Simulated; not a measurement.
**Na₂SO₄ — ²³Na NMR of the central transition**

Cell: a structure deposited in the COD, its atoms then relaxed with PBE in this cell.

Space group Fddd:1 (No. 70); a = 5.8500, b = 9.7500, c = 12.2900 Å.

| site | Wyckoff | site symmetry | x | y | z |
| --- | --- | --- | --- | --- | --- |
| Na | 16f | .2. | 0.5000 | 0.6842 | 0.5000 |
| S | 8a | 222 | 0.0000 | 0.0000 | 0.0000 |
| O | 32h | 1 | 0.8524 | 0.9094 | 0.9313 |

One atom of each set is listed; the run and its k-mesh use a cell of 14 atoms with edges of 7.84, 6.81, 5.69 Å.

The numbers come from a DFT calculation (r2SCAN, plane waves and PAW, scalar-relativistic, 500 eV cutoff, Γ-centred 5×5×5 k-points, Fermi–Dirac smearing 0.02 eV).

²³Na has I = 3/2 and Q = 104.0 mb (Pyykkö 2018); at 16.4 T its Larmor frequency is ν₀ = 184.8 MHz. Only the quadrupole interaction is simulated: positions count from each site's isotropic chemical shift, and J coupling is left out, as are shift anisotropy and dipolar coupling, which fast spinning averages.

Question: Simulate the second-order pattern (fast magic-angle spinning, Gaussian broadening 0.2 kHz) of site Na (6 O at 2.32–2.51 Å).

Answer: The calculation gives C_Q = -2.99 MHz and η = 0.64, so ν_Q = 1.49 MHz and the centre of gravity lies at -7.43 ppm (-1.37 kHz).

```
offset (kHz)  height
      -3.406       0
      -3.315       1
      -3.224       5
      -3.133       8
      -3.042       9
      -2.950      10
      -2.859      11
      -2.768      15
      -2.677      22
      -2.586      26
      -2.495      28
      -2.403      29
      -2.312      31
      -2.221      33
      -2.130      35
      -2.039      38
      -1.948      44
      -1.856      60
      -1.765      87
      -1.674     100
      -1.583      91
      -1.492      82
      -1.401      80
      -1.309      85
      -1.218      92
      -1.127      92
      -1.036      80
      -0.945      68
      -0.854      61
      -0.763      55
      -0.671      51
      -0.580      48
      -0.489      45
      -0.398      43
      -0.307      41
      -0.216      38
      -0.124      30
      -0.033      15
       0.058       4
       0.149       0
```

The largest force is 0.7 eV/Å, so the atoms aren't at the calculated equilibrium and relaxing them would move these values.

The run took 49 s of wall time (49 s of CPU time) and 1.1 GiB at its peak, on 1 thread of Arm Neoverse V2 (aarch64; 8 cores open to the job, memory cap 2.5 GiB, no GPU), a shared host with a load of 0.3 a core.
